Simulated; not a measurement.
Method: DFT PBE, scalar-relativistic, plane waves, PAW. Settings: cutoff 420 eV, Γ-centred meshes spaced at most about 0.3 Å⁻¹, and about 0.25 Å⁻¹ or finer for metals (2π included), Gaussian smearing. No spin polarisation.

All energies are static (0 K, no zero-point motion).

Two forms of B3Sb2P were relaxed alike.

1.

```cif
data_structure
_symmetry_space_group_name_H-M 'P-6m2'
_symmetry_Int_Tables_number 187
_cell_length_a 3.1910
_cell_length_b 3.1910
_cell_length_c 11.1288
_cell_angle_alpha 90.000
_cell_angle_beta 90.000
_cell_angle_gamma 120.000
_cell_volume 98.14
loop_
_atom_site_label
_atom_site_type_symbol
_atom_site_symmetry_multiplicity
_atom_site_Wyckoff_symbol
_atom_site_fract_x
_atom_site_fract_y
_atom_site_fract_z
_atom_site_occupancy
B1 B 1 b 0.00000 0.00000 0.50000 1
B2 B 1 c 0.33333 0.66667 0.00000 1
B3 B 1 d 0.33333 0.66667 0.50000 1
Sb1 Sb 2 i 0.66667 0.33333 0.31047 1
P1 P 1 a 0.00000 0.00000 0.00000 1
```

2.

```cif
data_structure
_symmetry_space_group_name_H-M 'P4/mmm'
_symmetry_Int_Tables_number 123
_cell_length_a 5.2416
_cell_length_b 5.2416
_cell_length_c 4.6947
_cell_angle_alpha 90.000
_cell_angle_beta 90.000
_cell_angle_gamma 90.000
_cell_volume 128.98
loop_
_atom_site_label
_atom_site_type_symbol
_atom_site_symmetry_multiplicity
_atom_site_Wyckoff_symbol
_atom_site_fract_x
_atom_site_fract_y
_atom_site_fract_z
_atom_site_occupancy
B1 B 1 c 0.50000 0.50000 0.00000 1
B2 B 2 h 0.50000 0.50000 0.66767 1
Sb1 Sb 2 e 0.00000 0.50000 0.50000 1
P1 P 1 b 0.00000 0.00000 0.50000 1
```

Question: Which would you expect to be lower, and how large is the difference?

Answer: Cell 1 is lower, by 0.33 eV/atom. Cell 1 has space group P-6m2 (No. 187), 16.4 Å³/atom and no gap on its mesh; cell 2 has space group P4/mmm (No. 123), 21.5 Å³/atom and no gap. Counting B or Sb atoms around P (for each partner element, those within 1.25 times its shortest distance or 1.15 times the sum of covalent radii, where it is the nearest in units of that sum or under 1.3), cell 1 has P 3 and cell 2 has P 4. Cell 1 holds B–B nets (shortest 1.84 Å); cell 2 holds B–B chains (shortest 1.56 Å). Even the lower one lies +0.41 eV/atom against the reference forms of the elements (uncorrected), so neither is stable at this level. In cell 1, B on its first site is surrounded by 3 B at 1.84 Å and 6 Sb at 2.80 Å; Sb is surrounded by 6 B at 2.80 Å and 6 Sb at 3.19 Å; P is surrounded by 3 B at 1.84 Å; 2 more sites not described. In cell 2, around B on a site of symmetry 4/mmm lie 2 B at 1.56 Å; around Sb lie 2 P at 2.62 Å and 4 B at 2.74 Å; P is surrounded by 4 Sb at 2.62 Å; 1 more site not described. Both come from invented guesses.

No dispersion correction is applied, so the spacing and binding between layers, chains or molecules are poorly described (P-6m2), and this can change margins and order among such cells. Spin–orbit coupling, which can matter for Sb, is left out. Cells relaxed within their symmetry can be saddle points.
